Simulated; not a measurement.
Trial structures of NiGe3: starts and ends

All numbers below come from an electronic-structure code, DFT PBE, scalar-relativistic, plane waves, PAW. All cells share a 420 eV cutoff and Γ-centred k meshes spaced about 0.3 Å⁻¹ or finer (0.25 for metals, 2π included). No spin polarisation in the final relaxations.

Each guess was relaxed in cell and atoms at zero pressure, within the symmetry of its start. Temperature and zero-point effects are left out. Coordination counts Ge atoms around Ni (those within 1.25 times the shortest such distance or 1.15 times the sum of covalent radii; a plus sign parts nearer from farther groups).

| guess | made from | start group | V start (Å³/atom) | end group | V end (Å³/atom) | coordination at the end | gap on mesh (eV) | E over the lowest end (meV/atom) |
| --- | --- | --- | --- | --- | --- | --- | --- | --- |
| 1 | random cell | P4/mmm | 16.3 | P4/mmm | 17.2 | Ni 8 | 0 | 0 |
| 2 | a cell proposed by chemical analogy | P4_2/mnm | 16.2 | ? | ? | ? | ? | ? |
| 3 | MnFe3 type | P4/mmm | 16.7 | P4/mmm | 16.3 | Ni 8 | 0 | 80 |
| 4 | Co3H type | P6_3/mmc | 14.4 | P6_3/mmc | 16.6 | Ni 6 | 0 | 89 |
| 5 | Zn3Ag type | P-6m2 | 15.8 | P-6m2 | 16.9 | Ni 6 | 0 | 131 |

Guess 2 as it starts:

```
CELL_PARAMETERS angstrom
6.28000 0.00000 0.00000
0.00000 6.28000 0.00000
0.00000 0.00000 6.57000
ATOMIC_POSITIONS crystal
Ni 0.15600 0.84400 0.50000
Ni 0.84400 0.15600 0.50000
Ni 0.34400 0.34400 0.00000
Ni 0.65600 0.65600 0.00000
Ge 0.00000 0.50000 0.50000
Ge 0.50000 0.00000 0.50000
Ge 0.34400 0.65600 0.23800
Ge 0.34400 0.65600 0.76200
Ge 0.65600 0.34400 0.76200
Ge 0.65600 0.34400 0.23800
Ge 0.00000 0.50000 0.00000
Ge 0.50000 0.00000 0.00000
Ge 0.84400 0.84400 0.26200
Ge 0.84400 0.84400 0.73800
Ge 0.15600 0.15600 0.26200
Ge 0.15600 0.15600 0.73800
```

Task: Predict the end of this guess and its energy over the lowest end.

Result: It ends in space group P4_2/mnm (No. 136), with a = 6.167 Å, c = 7.526 Å, 17.9 Å³/atom and no gap. It lies 145 meV/atom over the lowest end, above guess 5 and so the highest of the set. Counting Ge atoms around Ni, this end has Ni 2+6 and the lowest (guess 1) has Ni 8.

Space group P4_2/mnm (No. 136). a = 6.167 Å, b = 6.167 Å, c = 7.526 Å, α = 90.00°, β = 90.00°, γ = 90.00°
| atom | site | symmetry | x | y | z |
| --- | --- | --- | --- | --- | --- |
| Ni | 4f | m.2m | 0.1587 | 0.8413 | 0.5000 |
| Ge | 4c | 2/m.. | 0.0000 | 0.5000 | 0.5000 |
| Ge | 8j | ..m | 0.3396 | 0.6604 | 0.2350 |

Formation energies are uncorrected and refer to the elements' standard structures at the same level.

Task: Is the lowest end bound against the elements?

Result: Too close to call: its formation energy is +0.01 eV/atom. The formation energy is too near zero to say whether this cell lies below the elements.

For metals, differences of a few meV/atom aren't resolved. Trial moments died out on the coarse mesh in P4/mmm, P6_3/mmc, P-6m2 and P4_2/mnm; another magnetic start might hold. Cells relaxed within their symmetry can be saddle points. A lower structure may well exist outside this small set. Some types were kept out of the candidates beforehand, so the set may lack a known form.

Time and hardware: 10 of the runs behind this (PBE cell relaxation; inputs of 4 to 16 atoms) took 41 s to 7.8 min of wall time each (median 96 s), on one thread of Intel Xeon Platinum 8259CL (Skylake/Cascade Lake). Launch command: `dft run input.yaml --threads 1 --pin off --max-ram 2560MiB --backend cpu --events-out ev --progress --plain --runs-dir out`. The hosts were shared, and the program was a development build.
